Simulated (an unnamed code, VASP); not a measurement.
**NiO: VASP beside the unnamed code**

Contents of INCAR:

```
SYSTEM = NiO
ALGO     = Normal         ! electronic algorithm
EDIFF    = 1E-7           ! SCF threshold, eV
ENCUT    = 520            ! plane-wave cutoff, eV
ISIF     = 2              ! what is computed and relaxed
ISMEAR   = -1             ! smearing method
LASPH    = .True.         ! aspherical terms in the spheres
LCHARG   = .False.        ! write CHGCAR
LDAU     = .True.         ! DFT+U
LDAUJ    = 0 0          
LDAUL    = 2 -1           ! shell
LDAUPRINT= 1            
LDAUTYPE = 2            
LDAUU    = 6 0            ! U, eV
LMAXMIX  = 4              ! l up to which the mixer works
LREAL    = .False.        ! projectors in reciprocal space
LWAVE    = .False.        ! write WAVECAR
NELM     = 150            ! most SCF steps
PREC     = Accurate       ! precision mode
SIGMA    = 0.05           ! smearing width, eV
```

File KPOINTS:

```
k-points
0
Gamma
  7 7 7
  0 0 0
```

File POSCAR:

```
NiO
1.0
    0.0000000000      2.5046153800      2.5046153800
    2.5046153800      0.0000000000      2.5046153800
    2.5046153800      2.5046153800      0.0000000000
Ni O
2 2
Direct
    0.0000000000      0.0000000000      0.0000000000
    0.5000000000      0.5000000000      0.5000000000
    0.2500000000      0.2500000000      0.2500000000
    0.7500000000      0.7500000000      0.7500000000
```

The input input.yaml:

```yaml
crystal:
  lattice:
    - [0.0, 2.50461538, 2.50461538]
    - [2.50461538, 0.0, 2.50461538]
    - [2.50461538, 2.50461538, 0.0]
  atoms:
    - { symbol: Ni, position: [0.0, 0.0, 0.0] }
    - { symbol: Ni, position: [0.5, 0.5, 0.5] }
    - { symbol: O, position: [0.25, 0.25, 0.25] }
    - { symbol: O, position: [0.75, 0.75, 0.75] }
hamiltonian:
  xc: lda
  pseudopotentials: { kind: paw }
  hubbard: { sites: [{ species: Ni, l: d, u_eff: 6.0 }] }
kpoints:
  mp_grid: { grid: [7, 7, 7] }
scf:
  occupations: { method: fermi_dirac, width: 0.05 }
output:
  forces: true
  stress: true
  eigenvalues: true
```

Measurements of this composition are mostly on another form, of space group No. 225.

Alike in both runs: task single point; functional LDA; k mesh 7 × 7 × 7; occupations fermi-dirac, width 0.05 eV; no spin polarisation; Hubbard terms Ni d U = 6 eV.

|  | VASP | unnamed code |
| --- | --- | --- |
| version | VASP 6.6.1 | unnamed code |
| potentials or method | VASP PAW LDA potentials, release 64 (Ni, O) | unnamed-code PAW |
| plane-wave cutoff (eV) | 520 | 420 |
| valence electrons in the cell | 32 | 48 |

VASP gave:

| Property | Result |
| --- | --- |
| gap on the k mesh at the Fermi level (eV) | none |
| pressure (GPa) | -15.6 |

What did the unnamed code give for the same quantities?

gap on the k mesh at the Fermi level (eV): none; pressure (GPa): 2.1.

The programs project onto different local orbitals, so the same U acts differently. A gap of «none» marks a metal or a gap that the smearing closes. The two sets of potentials don't hold the same shells in valence.

Caveats: the run has no spin polarisation; U without spin polarisation on a metal has little footing; the pressure holds a Pulay correction of +1.1 GPa for the finite cutoff (unnamed code); the PAW data sets come from PBE, with cores solved anew for the run's functional, which leaves a small shift of forces and pressure (unnamed code). Spin polarisation is off, so any magnetic state and its effect on volume and gap are missing.

How long it took:

|  | VASP | unnamed code |
| --- | --- | --- |
| wall time | not given | 1.5 s |
| run on | 1 core | 2 threads |
| processor | Intel Xeon Platinum 8375C (Ice Lake) | Arm Neoverse V1 |
| launch command | `mpirun -np 1 vasp_std > vasp.out` | `dft run input.yaml --threads 2 --pin off --max-ram 5632MiB --backend cpu --events-out ev --progress --plain --runs-dir out` |

Each run was timed once on a host shared with other jobs, which can slow it. A time includes anything else that the run computed. The unnamed code was a development build.
